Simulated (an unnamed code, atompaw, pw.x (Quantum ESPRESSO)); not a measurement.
# Equation-of-state test of one PAW (atompaw) potential (W (Z = 74))

* Element: tungsten (W)
* Generator: atompaw 4.2.0.5
* Type: PAW
* Functional: PBE
* Relativity: scalar-relativistic
* Frozen core: [Xe] 4f14
* Valence charge: 6
* Reference configuration: 5d4 6s2 6p0
* Partial waves: 6s (bound): rc 3.00 bohr; 6s channel at -0.05 Ry: rc 3.00 bohr; 6p (bound, empty): rc 3.00 bohr; 6p channel at 0.75 Ry: rc 3.00 bohr; 5d (bound): rc 3.00 bohr; 5d channel at 0.19 Ry: rc 1.85 bohr
* Local potential: bessel scheme, radius 2.50 bohr
* Core correction: smooth core density matched at 2.20 bohr
* Augmentation charge: sinc compensation charge, radius 2.20 bohr; PAW radius 3.00 bohr; waves and projectors: custom polynom gramschmidtortho

Atomic tests: cutoffs needed: 10 Ry and 18 Ry (the cutoffs (Ry, on a coarse ladder) from which the occupation-weighted sum of valence levels, in a spherical-Bessel basis at the reference potential, stays within 10 and 1 mRy of its value at 400 Ry); ghost test: no extra level below or beside the all-electron valence levels (s, p, d, f tested) (spherical-Bessel basis up to 400 Ry, 20 bohr box); lowest eigenvalue of the overlap operator: 0.08 (d channel).

Crystal test: sc W in pw.x 7.5, no spin, 12³ k-points, Fermi–Dirac smearing 0.01 Ry, cutoffs 40/400 Ry. The lattice is a test structure that the element need not adopt, and mesh and smearing are coarse.

pw.x input:

```
&control
  calculation='scf', prefix='x', pseudo_dir='./', outdir='./tmp', tstress=.true., disk_io='none'
/
&system
  ibrav=0, nat=1, ntyp=1, ecutwfc=40, ecutrho=400, nbnd=10,
  occupations='smearing', smearing='fd', degauss=0.01
/
&electrons
  conv_thr=1e-09, mixing_beta=0.4, electron_maxstep=70
/
ATOMIC_SPECIES
W 1.0 W.UPF
CELL_PARAMETERS angstrom
  2.64664343 0.00000000 0.00000000
  0.00000000 2.64664343 0.00000000
  0.00000000 0.00000000 2.64664343
ATOMIC_POSITIONS crystal
W 0.0000 0.0000 0.0000
K_POINTS automatic
12 12 12 0 0 0
```

```bash
pw.x < W.scf.in > W.scf.out
```

Question: How does the run end?

Answer: It converges; the pressure is 1.80 GPa against -2.09 GPa from all-electron LAPW. The largest radius (3.00 bohr) exceeds half the bond length (2.50 bohr), so the spheres overlap, which is one possible source of error among others. This is a poor potential for the solid. The log shows:

```
     charge density cutoff     =     400.0000  Ry
     scf convergence threshold =      1.0E-09
     Exchange-correlation= SLA PW PBX PBC
     number of k points=    84  Fermi-Dirac smearing, width (Ry)=  0.0100
     iteration #  1     ecut=    40.00 Ry     beta= 0.40
     total energy              =    -655.08195940 Ry
     estimated scf accuracy    <       0.02017909 Ry
     iteration #  2     ecut=    40.00 Ry     beta= 0.40
     total energy              =    -655.08926527 Ry
     estimated scf accuracy    <       0.00784377 Ry
     iteration #  3     ecut=    40.00 Ry     beta= 0.40
     total energy              =    -655.08993281 Ry
     estimated scf accuracy    <       0.00056576 Ry
     iteration #  4     ecut=    40.00 Ry     beta= 0.40
     c_bands:  1 eigenvalues not converged
     total energy              =    -655.09013397 Ry
     estimated scf accuracy    <       0.00000221 Ry
     iteration #  5     ecut=    40.00 Ry     beta= 0.40
     c_bands:  1 eigenvalues not converged
     total energy              =    -655.09014695 Ry
     estimated scf accuracy    <       0.00000056 Ry
     iteration #  6     ecut=    40.00 Ry     beta= 0.40
     total energy              =    -655.09014717 Ry
     estimated scf accuracy    <       0.00000002 Ry
     iteration #  7     ecut=    40.00 Ry     beta= 0.40
     total energy              =    -655.09014722 Ry
     estimated scf accuracy    <          2.3E-09 Ry
     iteration #  8     ecut=    40.00 Ry     beta= 0.40
     total energy              =    -655.09014722 Ry
     estimated scf accuracy    <          1.6E-09 Ry
     iteration #  9     ecut=    40.00 Ry     beta= 0.40
     the Fermi energy is    12.1937 ev
!    total energy              =    -655.09014722 Ry
     estimated scf accuracy    <          7.6E-12 Ry
     smearing contrib. (-TS)   =      -0.00270349 Ry
     convergence has been achieved in   9 iterations
          total   stress  (Ry/bohr**3)                   (kbar)     P=       18.03
     Message from routine punch:
     Nothing written, as per user request (disk_io='none')
```

Time and hardware: one of the runs behind this, made with atompaw, took 37 s (wall time) on one thread of Intel Xeon Platinum 8259CL. Launch command: `atompaw < W.input > W.log`. The machine was shared, so the time is rough.
